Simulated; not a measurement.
Stability checks on a candidate for GaAs

It was reached by relaxing an invented guess, and it needn't be the stable form of this composition.

Computed with an electronic-structure code, DFT PBE, scalar-relativistic, plane waves, PAW. The final run on the 8-atom cell used 420 eV, a Γ-centred 6×6×10 mesh, 0.01 eV smearing and no spin polarisation.

```
Ga As
1.0
     7.02477    0.00000    0.00000
     0.00000    7.02477    0.00000
     0.00000    0.00000    4.06143
Ga As
4 4
Direct
  0.67599 0.67599 0.00000
  0.82401 0.17599 0.50000
  0.32401 0.32401 0.00000
  0.17599 0.82401 0.50000
  0.81822 0.81822 0.50000
  0.68178 0.31822 0.00000
  0.18178 0.18178 0.50000
  0.31822 0.68178 0.00000
```

The zero of energy is the elements' standard structures at the same level; no fitted shifts are applied.

Task: These tests were run: energy against the elements; random kick, then relaxation without symmetry; phonons on a 1×1×2 q mesh. What do they show?

Result:

```csv
test,result
energy against the elements,−0.282 eV/atom
"random kick, then relaxation without symmetry",returns
phonons on a 1×1×2 q mesh,no imaginary mode on the mesh
```

It fails none of these tests. Whether a mixture of other phases lies lower isn't tested here.

The reference form of As is held partly by dispersion forces, which this level lacks. The kick test ran on a coarse mesh. The run for the phonons used a 6×6×10 k mesh.

Wall times, where recorded: PBE single point (8 atoms), 3.1 s; PBE cell relaxation (8 atoms), 23 s; PBE phonon run, 6 min. They ran on 4 threads of Arm Neoverse V2. Launch command: `dft run input.yaml --threads 4 --pin off --max-ram 8192MiB --backend cpu --events-out ev --progress --plain --runs-dir out`. The times give a sense of scale, and aren't a controlled comparison. The hosts were shared with other jobs. The program was a development build.
